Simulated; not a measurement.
Method: DFT PBE, scalar-relativistic, plane waves, PAW. All cells share a 420 eV cutoff and Γ-centred k meshes spaced at most about 0.3 Å⁻¹ (about 0.25 or finer for metals, 2π included). No spin polarisation.

These are static total energies at zero pressure.

Two forms of Sr3Bi were relaxed alike.

A.

```cif
data_structure
_symmetry_space_group_name_H-M 'P6_3/mmc'
_symmetry_Int_Tables_number 194
_cell_length_a 7.7821
_cell_length_b 7.7821
_cell_length_c 6.2631
_cell_angle_alpha 90.000
_cell_angle_beta 90.000
_cell_angle_gamma 120.000
_cell_volume 328.48
loop_
_atom_site_label
_atom_site_type_symbol
_atom_site_symmetry_multiplicity
_atom_site_Wyckoff_symbol
_atom_site_fract_x
_atom_site_fract_y
_atom_site_fract_z
_atom_site_occupancy
Sr1 Sr 6 h 0.34278 0.17139 0.75000 1
Bi1 Bi 2 d 0.66667 0.33333 0.25000 1
```

B.

```cif
data_structure
_symmetry_space_group_name_H-M 'Pm-3n'
_symmetry_Int_Tables_number 223
_cell_length_a 6.9579
_cell_length_b 6.9579
_cell_length_c 6.9579
_cell_angle_alpha 90.000
_cell_angle_beta 90.000
_cell_angle_gamma 90.000
_cell_volume 336.85
loop_
_atom_site_label
_atom_site_type_symbol
_atom_site_symmetry_multiplicity
_atom_site_Wyckoff_symbol
_atom_site_fract_x
_atom_site_fract_y
_atom_site_fract_z
_atom_site_occupancy
Sr1 Sr 6 c 0.00000 0.50000 0.25000 1
Bi1 Bi 2 a 0.00000 0.00000 0.00000 1
```

Question: Which is lower in energy, and by how much?

Answer: A is lower, by 141 meV/atom. A has the Ni3Sn (D0_19) type, space group P6_3/mmc (No. 194), 41.1 Å³/atom and no gap on its mesh; B has the A15 type, space group Pm-3n (No. 223), 42.1 Å³/atom and no gap. Counting all near atoms (those within 1.25 times the shortest distance at each site; a plus sign parts nearer from farther groups), A has Sr 12, Bi 12 and B has Sr 2+12, Bi 12. In A, Sr has 8 Sr at 3.78–4.00 Å and 4 Bi at 3.82–3.89 Å; Bi is surrounded by 12 Sr at 3.82–3.89 Å. In B, Sr has 2 Sr at 3.48 Å, 4 Bi at 3.89 Å and 8 Sr at 4.26 Å; around Bi lie 12 Sr at 3.89 Å. Origin: A, reached from a Materials Project cell; B, invented. The lowest form computed isn't among them: it has the Cu3Au (L1_2) type, space group Pm-3m (No. 221), 40.6 Å³/atom and lies 16 meV/atom below the best shown.

Spin–orbit coupling, which can matter for Bi, is left out. Cells relaxed within their symmetry can be saddle points. Some structure types and database cells were kept out of the candidates from the start, so a known form may be missing.
